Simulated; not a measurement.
## SbAs: pressure against volume per atom

All results are calculated. Periodic Kohn-Sham DFT of a crystal at fixed atoms; pressure and stress are positive in compression; the energy is the free energy less that of spherical unpolarised free atoms; site moments are those in the method's own spheres, positive along +z.

Cell of the first row (space group Fm-3m, No. 225):
```
SbAs
1.0
      0.0000     2.8646     2.8646
      2.8646     0.0000     2.8646
      2.8646     2.8646     0.0000
Sb As
1 1
Direct
  0.00000 0.00000 0.00000
  0.50000 0.50000 0.50000
```

Settings of every row: method frozen-core PAW; functional PBE; relativity scalar; k mesh 11x11x11; filling fermi-dirac; smearing width 0.05 eV; wave cutoff 420 eV; paw set soft_2.

Atom start moment: 0 on all atoms.

Limits: no spin-orbit coupling on heavy atoms; the cell comes from a prototype or a list of computed structures and needn't be the stable phase.

| row | volume per atom (Å³) | pressure (GPa) |
| --- | --- | --- |
| 1 | 23.508 | 4.762 |
| 2 | 24.245 | 2.203 |
| 3 | 24.995 | 0.014 |
| 4 | 25.745 | -1.824 |
| 5 | 26.494 | ? |

Question: what pressure should row 5 give?

Worked fit of pressure. Take u = (V_r/V)^(2/3) − 1 with V_r = 24.62 Å³ an atom, which is twice the finite (Eulerian) strain; such expansions in the strain, on which the Birch-Murnaghan equation of state is built, carry the rest volume and the bulk modulus. The shown rows have u = 0.03129, 0.01029, -0.01003, -0.02935. Least squares give pressure = 1.0603 + 107.934 × u + 330.43 × u² GPa; a straight line predicts inner rows, each left out in turn, worse (root mean square 0.19 against 0.0066 GPa). The rows lie off it by 0.001, -0.003, 0.003, -0.001. The pressure vanishes at u = -0.0101, or V = 25 Å³ an atom, and there the bulk modulus at fixed shape and fractions is B = −V dP/dV = (2/3)(1 + u) dP/du = 66.8 GPa. The withheld row has u = -0.04773, so the fit gives 1.0603 + 107.934 × (-0.04773) + 330.43 × (-0.04773)² = -3.339 GPa.

The calculation gave -3.376 GPa. The fit lies 0.037 GPa (1.1 % of the value, 0.45 % of the column's range) above it; its largest miss of a shown row is 0.003 GPa. This row lies beyond the range of the fit.

Time and hardware: 5 timed runs behind this (inputs of 2 atoms) took 4.1 to 13 s of wall time each (median 4.3 s), on one thread (processor not recorded). The program was a development build.
